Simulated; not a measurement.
Input

```yaml
crystal:
  lattice:
    - [3.9417691255, 0.0, 0.0]
    - [-1.9708845627, 3.4136721985, 0.0]
    - [0.0, 0.0, 2.493128489]
  atoms:
    - { symbol: Mn, position: [1.0, 0.0, 0.0], spin: 3.0 }
    - { symbol: Mn, position: [0.3333333333, 0.6666666667, 0.5], spin: 3.0 }
    - { symbol: Mn, position: [0.6666666667, 0.3333333333, 0.5], spin: 3.0 }
hamiltonian:
  xc: blyp
  pseudopotentials:
    kind: paw
    paw:
      Mn: "pseudopotentials/Mn.paw"
basis:
  ecutwfc: 420
  fft_grid_basis: typed
kpoints:
  mp_grid: { grid: [12, 12, 17], shift: [0, 0, 0] }
magnetization:
  spin_polarized: true
scf:
  occupations: { method: fermi_dirac, width: 0.05 }
output:
  write_density: true
  write_potential: true
  elf: true
  volumetric_format: npy
```

Terminal output

```
Engine: dft, aarch64-unknown-linux-gnu
Pseudopotentials: kind: paw
Pseudopotential: Mn, paw, valence charge 15, recommended cutoff 420 eV (normal) 
Functional definition: BLYP
  parameter beta = 0.0042
  parameter a = 0.04918
  parameter b = 0.132
  parameter c = 0.2533
  parameter d = 0.349
  exchange = b88_x(beta = beta)
  correlation = lyp_c(a = a, b = b, c = c, d = d)
Crystal: 3 atoms, lattice volume = 33.547 Å³
Basis set: ecut = 420 eV, 645 PW (Γ), exchange–correlation on 54×54×36 points (8 copies of the dense FFT grid, shifted against one another)
Bands: 33, of which v1, the nominal top of the filled ones, is band 23 counted from 1 (22 counted from 0)
Symmetry: 24 space group operations
Space group: P6/mmm (ITA 191), of the structure as read, at distance tolerance 3.2e-5 Å
Magnetic group: BNS 191.233 (UNI 1463), of the structure as read, at distance tolerance 3.2e-5 Å
k-points: 171 of 2448
Non-local potential: Mn, projectors of the file, l = 0: 3, l = 1: 2, l = 2: 3, l = 3: 1
PAW form: soft (Blöchl's): semilocal exchange-correlation on the pseudo side does not see the compensation charge
PAW frozen core: Mn, regenerated for the run's functional, and the local potential with it (the file was generated under x = pbe(κ = 0.804, μ = 0.2195149727645171), c = pbe(β = 0.06672455060314922))
PAW one-centre angular grid: Mn, 590 points (default); XC on 64 Gauss nodes
Initial density: superposition of atomic densities (chi_scale 0.1, normalization cell)
Starting moments: Σ|m| = 9 μB on 3 of 3 sites
Initial wavefunctions: pseudopotential atomic-orbital guess
Functional: x = b88, c = lyp
SCF iter   1: F=—  HF=-11722.277043 eV  |F-HF|=—  |Δ(HF+E_count)|=         —  Δρ=3.62e-1 (↑3.62e-1 ↓2.20e-1)  dr2=6.18e0  dr2_m=2.56e1  M=0.545 μB ∫|m|=0.659 μB  β_m=0.30  ethr=3.10e-3  ⟨swp⟩=4.3  Hψ=36532  notcnv=0
Mixer restart at iter 1: flushing history
SCF iter   2: F=—  HF=-11717.475325 eV  |F-HF|=—  |Δ(HF+E_count)|=    4.80e0  Δρ=2.23e-1 (↑2.23e-1 ↓1.80e-1)  dr2=7.82e-1  dr2_m=1.24e1  M=0.624 μB ∫|m|=0.680 μB  β_m=0.59  ethr=3.10e-3  ⟨swp⟩=3.4  Hψ=22790  notcnv=0  defer=1059
...
SCF converged after 18 iterations
Magnetization: -0.0000 μB (22.5000 up, 22.5000 down)
Absolute magnetization: 0.0001 μB (∫|ρ↑−ρ↓|, with the PAW one-centre terms)
Spin contamination: 0.0000 ħ² per cell (⟨S²⟩ above its minimum at these occupations)
Per-site moments (μB) at R_I (Å): [(-3.748515234415854e-5, 1.0284155017125), (1.0430956335342968e-5, 0.9387598545924736), (1.0430956335341748e-5, 0.9387598545924736)]
Free energy (F): -11717.973699 eV
Harris-Foulkes:  -11717.973699 eV  (|F-HF|=1.15e-10)
Internal energy: -11717.945024 eV  (E = F + TS)
E sigma→0 (E₀):  -11717.959362 eV
Entropy (-TS):   -0.028675 eV (-9.558 meV/atom)
Fermi energy:    19.774892 eV
--- Per-component energies (eV) ---
  E_band       = -486.702290
  E_kinetic    = 926.264726
  E_local      = -4853.603570  (includes V_loc(G=0)·N_el)
  E_nonlocal   = 710.204077
  E_hartree    = 2023.553512
  E_xc         = -340.726001
  E_vxc        = -435.592518  (∫ρ·V_xc dr)
  E_paw        = -3920.342603  (= ΣΔE_a)
  E_vpaw       = -881.081791  (= ΣTr[D̂ρ^β])
  E_aug_tail   = -0.000029  (compensation charges beyond the density's cutoff)
  E_ewald      = -6263.332283
  E_core_change = 0.037147  (= ΣΔE_core)
  E_smearing   = -0.028675  (= −TS)
  E_closure    = 0.000000  (closes the sum)
  Σ components = -11717.973699   (vs F -11717.973699, Δ=0.00e0)
--- Band table (eV; the first three rows and the last of 342) ---
  k-point 0 ↑: bands = ["-59.2500", "-59.0298", "-58.9891", "-28.2851", "-28.2851", "-27.9557", "-27.9557", "-27.8801", "-27.7129", "-27.6599", "-27.5792", "-27.5792", "11.8915", "16.0025", "17.7416", "17.7416", "17.7577", "17.7577", "18.1765", "18.7524", "19.2742", "19.2742", "19.6650", "19.6650", "19.7622", "19.7622", "21.6363", "21.6363", "28.3868", "28.3868", "28.4118", "28.4118", "31.0177"]
  k-point 1 ↑: bands = ["-59.2478", "-59.0283", "-58.9880", "-28.2835", "-28.2835", "-27.9515", "-27.9515", "-27.8925", "-27.7251", "-27.6742", "-27.5808", "-27.5808", "11.9873", "16.0675", "17.6674", "17.6674", "17.7035", "17.7035", "18.2804", "18.8203", "19.1806", "19.1806", "19.7655", "19.7655", "19.8116", "19.8116", "21.6113", "21.6113", "28.4835", "28.4835", "28.4908", "28.4908", "31.0254"]
  k-point 2 ↑: bands = ["-59.2415", "-59.0238", "-58.9848", "-28.2788", "-28.2788", "-27.9393", "-27.9393", "-27.9281", "-27.7598", "-27.7150", "-27.5859", "-27.5859", "12.2697", "16.2515", "17.4604", "17.4604", "17.5549", "17.5549", "18.5846", "19.0225", "19.0692", "19.0692", "19.7632", "19.7632", "20.0713", "20.0713", "21.5495", "21.5495", "28.7210", "28.7210", "28.7642", "28.7642", "31.0264"]
  k-point 170 ↓: bands = ["-59.0845", "-59.0845", "-58.9575", "-28.4059", "-28.1903", "-28.1903", "-27.9781", "-27.9588", "-27.9588", "-27.7464", "-27.7464", "-27.5998", "15.5004", "16.8997", "16.8997", "16.9495", "17.2800", "17.2800", "18.5710", "18.5710", "19.1983", "19.1983", "20.1468", "21.2940", "21.7655", "21.7833", "21.7833", "22.5591", "25.1256", "25.1256", "28.4090", "28.4090", "29.2963"]
```

Time and hardware: the run behind this (3 atoms in its input) took 87 s of wall time on 2 threads of Arm Neoverse V1. The host was shared, so the time is rough. The program was a development build.
